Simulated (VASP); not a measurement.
Wanted: the native input for a VASP 6.6.1 run.

```
Task                   : single point
Functional             : PBEsol
Potentials or basis    : VASP PAW PBE potentials, release 64 (Pd, Te)
Cutoff                 : 520 eV
k mesh                 : 5 × 5 × 5
Occupations            : gaussian, width 0.05 eV
Spin                   : collinear spin, ferromagnetic start
Starting moments       : [0.5, 0.0] μB
Fixed moment           : 2 μB
Hubbard terms          : Pd d U = 4 eV
Further INCAR settings : ALGO = Fast; EDIFF = 1e-06; NBANDS = 19
```

The structure of TePd lies in POSCAR:

```
TePd
1.0
    4.0347723400      0.0000000000      0.0000000000
   -2.0173861700      3.4942153400      0.0000000000
    0.0000000000      0.0000000000      3.9377379000
Pd Te
1 1
Direct
    0.0000000000      0.0000000000      0.0000000000
    0.6666666667      0.3333333333      0.5000000000
```

Measurements of this composition are mostly on another form, of space group No. 194.

The input as run:

INCAR

```
  PREC = Accurate
  ENCUT = 520
  EDIFF = 1E-6
  ISMEAR = 0
  SIGMA = 0.05
  LREAL = F
  LASPH = T
  NELM = 100
  ALGO = Fast
  ISIF = 2
  LWAVE = F
  LCHARG = F
  ISPIN = 2
  MAGMOM = 0.5 0
  LORBIT = 11
  NUPDOWN = 2
  LMAXMIX = 4
  LDAU = T
  LDAUTYPE = 2
  LDAUL = 2 -1
  LDAUU = 4 0
  LDAUJ = 0 0
  LDAUPRINT = 1
  GGA = PS
  NBANDS = 19
```

KPOINTS

```
Automatic mesh
0
Gamma
  5 5 5
```

Potentials or basis: VASP PAW PBE potentials, release 64 (Pd, Te).

Run with:

```bash
$ cat potpaw_PBE.64/Pd/POTCAR potpaw_PBE.64/Te/POTCAR > POTCAR
$ mpirun -np 1 vasp_std > vasp.out
```

It gave:

```json
{
  "Pressure": "-9.8 GPa",
  "Net moment": "2.00 μB per cell",
  "Site moments": "Pd +0.79; Te +0.71 μB",
  "Valence electrons inside the program's atomic spheres": "Pd 9.34; Te 3.23"
}
```

Caveat: the moment is held away from its start; the PAW data sets were made with another functional, which shifts forces and pressure a little; the total moment is fixed, so each spin has its own Fermi level; the U is typed as a test and isn't derived for this compound.

Wall time 31 s on 1 thread of Intel(R) Xeon(R) Platinum 8488C (Sapphire Rapids) (shared host), peak memory 0.19 GiB.
